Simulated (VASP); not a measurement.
Write the native input for VASP 6.6.1 that does the following.

* Task: single point
* Functional: PBE
* Dispersion: D3(BJ)
* Potentials or basis: VASP PAW PBE potentials, release 64 (Si, H)
* Cutoff: 400 eV
* k mesh: 1 × 1 × 1
* Occupations: gaussian, width 0.05 eV
* Spin: no spin polarisation
* Dipole correction: yes
* Further INCAR settings: LREAL = Auto; ALGO = Fast; EDIFF = 1e-06; NBANDS = 148; ISYM = 0

The structure of Si49H20 lies in POSCAR:

```
Si49H20                                 
1.0
    7.6805938572      7.6805938572      0.0000000000
   -7.6805938572      7.6805938572      0.0000000000
    0.0000000000      0.0000000000     23.4276500000
  Si              H             
    49    20
Selective dynamics
Direct
     0.6850383162351646    0.3150121100616958    0.4099184903561716   T   T   T
     0.8140858875300054    0.6823086022737935    0.4098333697256737   T   T   T
     0.0494579217264830    0.9506344573004785    0.4285072289814042   T   T   T
     0.3177077541478847    0.1859614263239600    0.4098209525643136   T   T   T
     0.9631238789279460    0.5402076259802737    0.4383994230680227   T   T   T
     0.2057066128554372    0.7942369069222830    0.4273967363389163   T   T   T
     0.4597981515485700    0.0369554547060628    0.4383272627246087   T   T   T
     0.5389904754004283    0.4610299093303857    0.4399428077067521   T   T   T
     0.8743012328156221    0.3902774318667031    0.3774048334298380   T   T   T
     0.8831985692961143    0.8717358700016370    0.3755862260771664   T   T   T
     0.1282924227959748    0.1168464009728530    0.3755800348496453   T   T   T
     0.3878936280047410    0.3768071032653761    0.3780231260417315   T   T   T
     0.1131154792493718    0.6304396827122768    0.3770919201385674   T   T   T
     0.3695900032899231    0.8867840455152204    0.3771071702215235   T   T   T
     0.6097492491515528    0.1257640802307825    0.3773673376183156   T   T   T
     0.6232412372371814    0.6121238054794289    0.3780188389990130   T   T   T
     0.9983280449229055    0.2521941363510263    0.3240114715347736   T   T   T
     0.0023386076359852    0.7497614645808282    0.3120357713165117   T   T   T
     0.2502732285722248    0.9976363321600326    0.3120559063435793   T   T   T
     0.4983677779267197    0.2511418994891994    0.3124611621220911   T   T   T
     0.2487757619707661    0.5012546955571765    0.3252060576477946   T   T   T
     0.4987965808827622    0.7512172259760598    0.3251933615368413   T   T   T
     0.7478445398857617    0.0016963711003242    0.3240085433874851   T   T   T
     0.7489156610575569    0.5016242115245958    0.3124694482844159   T   T   T
     0.8727112613270026    0.1273186857372976    0.2645097818301776   T   T   T
     0.8759707409799781    0.6250413272522237    0.2568154793480314   T   T   T
     0.1236799861894865    0.8763339278840362    0.2556473652526796   T   T   T
     0.3749608366264247    0.1240243641019225    0.2568236130069134   T   T   T
     0.1263165082725369    0.3746383250561441    0.2646394500152262   T   T   T
     0.3730430709087373    0.6269630922829715    0.2651557682279992   T   T   T
     0.6253896789523351    0.8737048184015169    0.2646379419020938   T   T   T
     0.6226157365470124    0.3774220198236460    0.2565890506002586   T   T   T
     0.7503273738067093    0.2496808988351516    0.2025667072571160   T   T   T
     0.7482703985707823    0.7518764994740745    0.2025712220572908   T   T   T
     0.9956452185061061    0.0043638866558223    0.2025021758550078   T   T   T
     0.2481264027174253    0.2517251821899247    0.2025737412459277   T   T   T
     0.0029472461078120    0.4973599491335122    0.2028086257184347   T   T   T
     0.2514415875868153    0.7485581413153970    0.2022935791487515   T   T   T
     0.5026418868546390    0.9970600872451719    0.2028099566450843   T   T   T
     0.4954383358492415    0.5045680675757545    0.2026988497114668   T   T   T
     0.8750000000000000    0.3750000000000000    0.1455075519999980   F   F   F
     0.8750000000000000    0.8750000000000000    0.1455075519999980   F   F   F
     0.1250000000000000    0.1250000000000000    0.1455075519999980   F   F   F
     0.3750000000000000    0.3750000000000000    0.1455075519999980   F   F   F
     0.1250000000000000    0.6250000000000000    0.1455075519999980   F   F   F
     0.3750000000000000    0.8750000000000000    0.1455075519999980   F   F   F
     0.6250000000000000    0.1250000000000000    0.1455075519999980   F   F   F
     0.6250000000000000    0.6250000000000000    0.1455075519999980   F   F   F
     0.2550010235874236    0.7446273975958836    0.5223667086915713   T   T   T
     0.9516281893000027    0.2983718106999973    0.1067115139999970   F   F   F
     0.7983718106999973    0.4516281893000027    0.1067115139999970   F   F   F
     0.9516281893000027    0.7983718106999973    0.1067115139999970   F   F   F
     0.7983718106999973    0.9516281893000027    0.1067115139999970   F   F   F
     0.2016281893000027    0.0483718106999973    0.1067115139999970   F   F   F
     0.0483718106999973    0.2016281893000027    0.1067115139999970   F   F   F
     0.4516281893000027    0.2983718106999973    0.1067115139999970   F   F   F
     0.2983718106999973    0.4516281893000027    0.1067115139999970   F   F   F
     0.2016281893000027    0.5483718106999973    0.1067115139999970   F   F   F
     0.0483718106999973    0.7016281893000027    0.1067115139999970   F   F   F
     0.4516281893000027    0.7983718106999973    0.1067115139999970   F   F   F
     0.2983718106999973    0.9516281893000027    0.1067115139999970   F   F   F
     0.7016281893000027    0.0483718106999973    0.1067115139999970   F   F   F
     0.5483718106999973    0.2016281893000027    0.1067115139999970   F   F   F
     0.7016281893000027    0.5483718106999973    0.1067115139999970   F   F   F
     0.5483718106999973    0.7016281893000027    0.1067115139999970   F   F   F
     0.3854560560986923    0.7799851084735716    0.5344095311556480   T   T   T
     0.1726207147695842    0.8119150971005193    0.5628575143623769   T   T   T
     0.2398815561407227    0.6092858544176868    0.5315903231516559   T   T   T
     0.0124524336931182    0.9876206492621189    0.4878064830548777   T   T   T
```

The cell was built by a generator and needn't be a form met in nature.

The input as run:

INCAR

```
SYSTEM = Si49H20
PREC     = Accurate       ! precision mode
ENCUT    = 400            ! plane-wave cutoff, eV
EDIFF    = 1E-6           ! SCF threshold, eV
ISMEAR   = 0              ! smearing method
SIGMA    = 0.05           ! smearing width, eV
LREAL    = Auto         
LASPH    = .True.         ! aspherical terms in the spheres
NELM     = 60             ! most SCF steps
ALGO     = Fast           ! electronic algorithm
ISIF     = 2              ! what is computed and relaxed
LWAVE    = .False.        ! write WAVECAR
LCHARG   = .False.        ! write CHGCAR
LDIPOL   = .True.       
IDIPOL   = 3            
DIPOL    = 0.5 0.5 0.264
GGA      = PE             ! functional
IVDW     = 12             ! dispersion correction
NBANDS   = 148            ! bands
ISYM     = 0            
LUSENCCL = .False.
```

KPOINTS

```
regular mesh
0
Gamma
  1 1 1
  0 0 0
```

Potentials or basis: VASP PAW PBE potentials, release 64 (Si, H).

Command:

```sh
$ cat potpaw_PBE.64/Si/POTCAR potpaw_PBE.64/H/POTCAR > POTCAR
$ mpirun -np 1 vasp_gam > vasp.out
```

Results of the run:

```
Largest force              : 0.357 eV/Å
Band gap on the k mesh     : 0.50 eV, direct
Dispersion energy per atom : -0.186 eV
```

Wall time 100 s on 1 × NVIDIA H100 80GB with 1 thread of AMD EPYC 7R13 Processor (Zen 3), with other jobs on the host, peak memory 1.9 GiB.
